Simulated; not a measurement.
input.yaml

```yaml
crystal:
  lattice:
    - [2.3057724336, 0.0, 0.0]
    - [0.0, 2.3057724336, 0.0]
    - [0.0, 0.0, 2.3057724336]
  atoms:
    - { symbol: Co, position: [0.0, 0.0, 0.0] }
hamiltonian:
  xc: rpbe
  pseudopotentials:
    kind: paw
    paw:
      Co: "pseudopotentials/Co.paw"
basis:
  ecutwfc: 420
  fft_grid_basis: typed
kpoints:
  mp_grid: { grid: [22, 22, 22], shift: [0, 0, 0] }
magnetization:
  spin_polarized: false
scf:
  occupations: { method: fermi_dirac, width: 0.1 }
output:
  write_density: true
  write_potential: true
  elf: true
  volumetric_format: npy
```

Output

```
Engine: dft, aarch64-unknown-linux-gnu
Pseudopotentials: kind: paw
Pseudopotential: Co, paw, valence charge 17, recommended cutoff 420 eV (normal) 
Functional definition: RPBE
  parameter kappa = 0.804
  parameter beta = 0.06672455060314922
  exchange = rpbe_x(kappa = kappa, mu = beta*pi^2/3)
  correlation = pbe_c(beta = beta)
Crystal: 1 atoms, lattice volume = 12.259 Å³
Basis set: ecut = 420 eV, 251 PW (Γ)
Bands: 13, of which v1, the nominal top of the filled ones, is band 9 counted from 1 (8 counted from 0)
Symmetry: 48 space group operations
Space group: Pm-3m (ITA 221), of the structure as read, at distance tolerance 2.3e-5 Å
k-points: 364 of 10648
Non-local potential: Co, projectors of the file, l = 0: 3, l = 1: 2, l = 2: 3, l = 3: 1
PAW form: soft (Blöchl's): semilocal exchange-correlation on the pseudo side does not see the compensation charge
PAW frozen core: Co, regenerated for the run's functional, and the local potential with it (the file was generated under x = pbe(κ = 0.804, μ = 0.2195149727645171), c = pbe(β = 0.06672455060314922))
PAW one-centre angular grid: Co, 590 points (default); XC on 64 Gauss nodes
Initial density: superposition of atomic densities (neutral atoms: chi_scale 0, normalization atom), corrected by the library's trained network
Initial wavefunctions: pseudopotential atomic-orbital guess
Functional: x = rpbe, c = pbe(β = 0.06672455060314922)
SCF iter   1: F=—  HF=-5130.015887 eV  |F-HF|=—  |Δ(HF+E_count)|=         —  Δρ=3.97e-3  dr2=5.70e-4  ethr=1.77e-3  ⟨swp⟩=5.1  Hψ=23890  notcnv=0
SCF iter   2: F=—  HF=-5130.015983 eV  |F-HF|=—  |Δ(HF+E_count)|=   9.63e-5  Δρ=1.98e-3  dr2=1.93e-4  ethr=3.35e-6  ⟨swp⟩=2.2  Hψ=10617  notcnv=0
SCF iter   3: F=—  HF=-5130.016009 eV  |F-HF|=—  |Δ(HF+E_count)|=   2.63e-5  Δρ=5.46e-4  dr2=1.68e-5  ethr=1.14e-6  ⟨swp⟩=2.5  Hψ=6025  notcnv=0
SCF iter   4: F=—  HF=-5130.016009 eV  |F-HF|=—  |Δ(HF+E_count)|=   5.25e-8  Δρ=1.08e-4  dr2=8.37e-7  ethr=9.86e-8  ⟨swp⟩=2.7  Hψ=7741  notcnv=0
iter 5 did not close the SCF: its close was put off for the readings that it lacked (scf_convergence_deferred on its scf_iter line)
SCF iter   5: F=-5130.016009 eV  HF=-5130.016009 eV  |F-HF|=6.43e-8  |Δ(HF+E_count)|=   1.16e-7  Δρ=3.71e-5  dr2=7.21e-8  ethr=4.92e-9  ⟨swp⟩=1.1  Hψ=4858  notcnv=0
SCF iter   6: F=-5130.016009 eV  HF=-5130.016009 eV  |F-HF|=1.67e-10  |Δ(HF+E_count)|=   1.47e-8  Δρ=2.71e-6  dr2=3.07e-10  ethr=4.24e-10  ⟨swp⟩=1.0  Hψ=13731  notcnv=0
SCF 1 converged in 6 iterations: F = -5130.016009 eV  dr2 = 3.07e-10
SCF converged after 6 iterations
Free energy (F): -5130.016009 eV
Harris-Foulkes:  -5130.016009 eV  (|F-HF|=1.67e-10)
Internal energy: -5129.917944 eV  (E = F + TS)
E sigma→0 (E₀):  -5129.966977 eV
Entropy (-TS):   -0.098065 eV (-98.065 meV/atom)
Fermi energy:    16.148572 eV
--- Per-component energies (eV) ---
  E_band       = -282.816117
  E_kinetic    = 454.647610
  E_local      = -3103.079281  (includes V_loc(G=0)·N_el)
  E_nonlocal   = 456.916617
  E_hartree    = 1303.190650
  E_xc         = -158.335689
  E_vxc        = -203.943328  (∫ρ·V_xc dr)
  E_paw        = -1522.810087  (= ΣΔE_a)
  E_vpaw       = -493.740289  (= ΣTr[D̂ρ^β])
  E_aug_tail   = 0.000077  (compensation charges beyond the density's cutoff)
  E_ewald      = -2560.401521
  E_core_change = -0.046320  (= ΣΔE_core)
  E_smearing   = -0.098065  (= −TS)
  E_closure    = 0.000000  (closes the sum)
  Σ components = -5130.016009   (vs F -5130.016009, Δ=0.00e0)
--- Band table (eV; the first three rows and the last of 364) ---
  k-point 0: bands = ["-78.8384", "-41.8463", "-41.8463", "-41.8463", "8.0320", "12.6890", "12.6890", "16.6159", "16.6159", "16.6159", "35.9058", "35.9058", "35.9058"]
  k-point 1: bands = ["-78.8374", "-41.8542", "-41.8457", "-41.8457", "8.0956", "12.6992", "12.7213", "16.5874", "16.5874", "16.6182", "35.0139", "35.9929", "35.9929"]
  k-point 2: bands = ["-78.8345", "-41.8769", "-41.8438", "-41.8438", "8.2843", "12.7289", "12.8165", "16.5049", "16.5049", "16.6247", "33.2816", "36.2512", "36.2512"]
  k-point 363: bands = ["-78.6954", "-42.1379", "-42.1379", "-42.1379", "13.0311", "13.0311", "13.0311", "17.5550", "17.5550", "28.5797", "28.5797", "28.5797", "29.3936"]
```

Timing: the run behind this needed 2 s on 2 threads (processor not recorded). The program was a development build.
